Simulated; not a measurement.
**Relaxing cobalt (bcc)**

Theory: DFT, revPBE, plane waves (420 eV) with PAW, scalar-relativistic. (PAW data from PBE, frozen cores regenerated.)

k-point mesh 16×16×16, Fermi-Dirac smearing 0.05 eV, starting moments 1.70 μB. Cell and atoms relax.

Starting structure:

```yaml
crystal:
  lattice:
    - [-1.4041371717, 1.4041371717, 1.4041371717]
    - [1.4041371717, -1.4041371717, 1.4041371717]
    - [1.4041371717, 1.4041371717, -1.4041371717]
  atoms:
    - { symbol: Co, position: [0.0, 0.0, 0.0], spin: 1.7 }
hamiltonian:
  xc: revpbe
  pseudopotentials:
    kind: paw
    paw:
      Co: "pseudopotentials/Co.paw"
basis:
  ecutwfc: 420
  fft_grid_basis: typed
kpoints:
  mp_grid: { grid: [16, 16, 16], shift: [0, 0, 0] }
magnetization:
  spin_polarized: true
scf:
  occupations: { method: fermi_dirac, width: 0.05 }
relax:
  max_steps: 60
  f_tol: 0.01
  cell: {}
```

The pressure at the start is 5.0 GPa. By how much does the volume change?

From 11.07 to 11.36 Å³ per atom, 2.5 %. The final cell has a = 2.832 Å.

How much energy does the relaxation gain?

4.4 meV per atom.

Which magnetic state does it end in?

ferromagnetic, net 1.81 μB per atom; moments 1.88 μB.

The revPBE relaxation behind this took 5.3 s of wall time on 2 threads (processor not recorded). The program was a development build.
